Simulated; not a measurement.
## Calculated 17O NMR of the central transition for Si2N2O under strain

Cell: a diffraction structure from the COD, relaxed with PBE at fixed cell and then changed (z stretched by 2 %, ions relaxed).

```yaml
crystal:
  lattice:
    - [4.43450, -2.74650, 0.00000]
    - [4.43450, 2.74650, 0.00000]
    - [0.00000, 0.00000, 4.94598]
  atoms:
    - { symbol: Si, position: [0.02601, 0.32843, 0.27636] }
    - { symbol: Si, position: [0.97399, 0.67157, 0.77636] }
    - { symbol: Si, position: [0.67157, 0.97399, 0.27636] }
    - { symbol: Si, position: [0.32843, 0.02601, 0.77636] }
    - { symbol: N, position: [0.09335, 0.34134, 0.61887] }
    - { symbol: N, position: [0.90665, 0.65866, 0.11887] }
    - { symbol: N, position: [0.65866, 0.90665, 0.61887] }
    - { symbol: N, position: [0.34134, 0.09335, 0.11887] }
    - { symbol: O, position: [0.78218, 0.21782, 0.22554] }
    - { symbol: O, position: [0.21782, 0.78218, 0.72554] }
```

Sites (sets of like atoms) are named by element and the number of their first atom in this list.

Computed with an electronic-structure code: DFT, PBE, plane waves and PAW, scalar-relativistic, 420 eV cutoff, Γ-centred 7×7×6 k-points, Fermi–Dirac smearing 0.02 eV.

17O has I = 5/2 and Q = -25.58 mb (Pyykkö 2018); at 35.2 T its Larmor frequency is ν₀ = 203.3 MHz. Only the quadrupole interaction is simulated: positions count from each site's isotropic chemical shift, and J coupling is left out, as are shift anisotropy and dipolar coupling, which fast spinning averages.

Simulated pattern of one O site (fast magic-angle spinning, Gaussian broadening 0.09 kHz):

(offset (kHz), height): (-2.406, 0), (-2.333, 1), (-2.261, 5), (-2.189, 5), (-2.116, 6), (-2.044, 6), (-1.972, 6), (-1.899, 6), (-1.827, 6), (-1.755, 7), (-1.682, 7), (-1.610, 7), (-1.538, 14), (-1.465, 54), (-1.393, 80), (-1.321, 60), (-1.248, 49), (-1.176, 44), (-1.104, 41), (-1.031, 40), (-0.959, 40), (-0.886, 40), (-0.814, 41), (-0.742, 42), (-0.669, 45), (-0.597, 49), (-0.525, 57), (-0.452, 75), (-0.380, 100), (-0.308, 64), (-0.235, 10), (-0.163, 0)

(1) Which |C_Q| and η does the pattern imply?

## Answers

(1) The pattern spans 2.02 kHz before broadening and its centre of gravity is at -0.925 kHz, which fixes P_Q; the places of the horns and steps fix η. That gives P_Q = 5.60 MHz, |C_Q| = 5.59 MHz and η = 0.07. The sign of C_Q can't be read from the pattern.

At O V_zz runs parallel to the line that joins its two neighbours (within 1°).

The relaxation (5 steps) took 21 s of wall time (74 s of CPU time) and 0.6 GiB at its peak, on 4 threads of Intel Xeon Platinum 8488C (Sapphire Rapids) (x86_64; 16 cores open to the job, memory cap 8.0 GiB, no GPU), a shared host with a load of 0.4 a core.
